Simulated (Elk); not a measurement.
# Structural energies of virtual metals along a row

Elk 11.2.3 (with local patches), all-electron APW+lo under PBE, scalar-relativistic bands without spin–orbit coupling, R·Kmax = 7.5, k spacing 0.17 Å⁻¹, smearing 0.05 to 0.08 eV. Each row is a metal of one kind of atom with the nuclear charge Z (fractional values are virtual atoms), in bcc, fcc and hcp (c/a = 1.62) at the volume given, which was set and not relaxed, so trends mix Z with V. N(EF) comes from the interpolated density of states. Spin is left out. Energies are extrapolated to zero smearing and carry up to 10 meV/atom of mesh noise.

```
    Z  V (Å³/atom)  fcc − bcc (meV/atom)  hcp − bcc (meV/atom)  N(EF) bcc (states/eV)  sphere radius (bohr)
39.41        30.48                     ?                     ?                   2.70                  2.60
41.50        14.94                   607                   614                   0.52                  2.41
42.60        15.84                    37                    52                   1.26                  2.46
42.76        15.64                   -54                     ?                   1.39                  2.45
49.00        28.89                    -8                    -4                   0.47                  2.60
50.00        26.32                     8                     3                   0.59                  2.60
```

Task: What belongs in the row "39.41", column "fcc − bcc (meV/atom)"?

Result: -132.

Task: Fill in "hcp − bcc (meV/atom)" for the row "42.76".

Result: -65.

Task: What belongs in the row "39.41", column "hcp − bcc (meV/atom)"?

Result: -173.

Cost: 18 timed runs behind this took 11 to 71 s of wall time each (median 22 s), on one thread of various Arm Neoverse and Intel Xeon processors. Launch command: `OMP_NUM_THREADS=1 elk`. The hosts were shared, so the times are rough.
